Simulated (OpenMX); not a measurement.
**AuAg and the effect of the volume of the cell**

```
Ag Au
1.0
     3.05738    0.00000    0.00000
     0.00000    3.05738    0.00000
     0.00000    0.00000    4.29529
Ag Au
1 1
Direct
  0.00000 0.00000 0.00000
  0.50000 0.50000 0.50000
```

The cell comes from a database or a generator and needn't be the form met in nature.

Kept alike: task single point; functional PBE; k mesh 7 × 7 × 5; occupations fermi-dirac, width 0.05 eV; no spin polarisation. Program: OpenMX, OpenMX 2013 PBE set, Ag7.0-s3p2d2, Au7.0-s3p2d2f1, grid cutoff 400 Ry. The mesh is that of the run's cell of 2 atoms. No spin-orbit coupling.

| run | pressure (GPa) | free energy over the lowest row (meV/atom) |
| --- | --- | --- |
| A | -12.04 | 164.67 |
| B | -5.96 | 20.95 |
| C | -10.76 | 107.33 |
| D | -2.10 | 0.00 |
| E | 3.06 | 1.84 |
| F | -8.74 | 58.19 |

Pressure is positive in compression. The cell shown is the unstrained one; x, y and z are its Cartesian axes; atoms keep their fractions. For a metal such a mesh leaves the last digits unconverged.

Task: The runs differ in the volume of the cell alone: 0.88; 0.92; 0.96; 1; 1.04; 1.08 times the cell shown. Which run is which?

Result: Run A is 1.08 times the cell shown; run B is 0.96 times the cell shown; run C is 1.04 times the cell shown; run D is 0.92 times the cell shown; run E is 0.88 times the cell shown; run F is 1 times the cell shown. The pressure falls from 3.06 to -12.04 GPa between 0.88 and 1.08 times the cell shown. The free energy is lowest at 0.92, and 164.67 meV an atom higher at 1.08.

Time and hardware: 6 timed runs behind this (PBE single point; inputs of 2 atoms) took 4.4 to 5.9 min of wall time each (median 5.2 min), on one thread of Intel Xeon Platinum 8259CL (Skylake/Cascade Lake). Launch command: `openmx AgAu.dat -nt 1 > AgAu.std`. The hosts were shared with other jobs.
